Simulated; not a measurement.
The elements of this relaxed trial crystal are hidden behind letters.

```
lattice vectors (Å)
   3.7789   -3.1308    0.0000
   3.7789    3.1308    0.0000
  -1.8283    0.0000    8.4618
fractional positions
X 0.1276 0.2434 0.2975
X 0.7566 0.8724 0.7025
Z 0.9762 0.2016 0.9175
Z 0.7984 0.0238 0.0825
Z 0.5131 0.8646 0.3476
Z 0.1354 0.4869 0.6524
Z 0.8018 0.1982 0.5000
```

These are results of DFT PBE, scalar-relativistic, plane waves, PAW, not measurements. Plane waves to 420 eV, a 6×6×4 mesh through Γ for the 7-atom cell and 0.02 eV Gaussian smearing; no spin polarisation.

- Space group: C2 (No. 5)
- Conventional cell: a = 7.558 Å, b = 6.262 Å, c = 8.657 Å, β = 102.2°
- Volume per atom: 28.60 Å³
- Density: 3.35 g/cm³
- Formation energy: +0.027 eV/atom
- Gap on the 6×6×4 mesh of the 7-atom cell: 0.76 eV

Energies are uncorrected and count from the elements' standard states at the same level.

Question: X is a p-block element of period 5 and Z is a p-block element of period 3. Which elements are they?

Answer: X = Sb, Z = S, so the formula is Sb2S5. Density times volume gives a mean mass of 3.35 × 28.60/1.6605 = 57.7 u per atom, and this set has 57.7 u. Among the elements that the hints allow, noble gases aside, only these give it. Sb has 3 S at 2.43–2.62 Å; S on a site of symmetry 1 is surrounded by 1 S at 2.16 Å and 1 Sb at 2.50 Å; S on a second site of symmetry 1 is surrounded by 1 Sb at 2.43 Å and 1 S at 2.45 Å; 1 more site not described.

These runs have no spin–orbit coupling, which can matter for Sb. Kohn–Sham gaps at this level usually fall short of measured ones. The missing spin–orbit coupling can work the other way here. A structure relaxed within its symmetry needn't be a true minimum. Another cell of the same search, in C2/m, lies 66 meV/atom lower, so this cell isn't the stable form at this level.

Time and hardware: 3 of the runs behind this (PBE cell relaxation; inputs of 7 atoms) needed 54 s to 6.4 min of wall time each, on one thread of Intel Xeon Platinum 8259CL (Skylake/Cascade Lake). Launch command: `dft run input.yaml --threads 1 --pin off --max-ram 2560MiB --backend cpu --events-out ev --progress --plain --runs-dir out`. The hosts were shared, and the program was a development build.
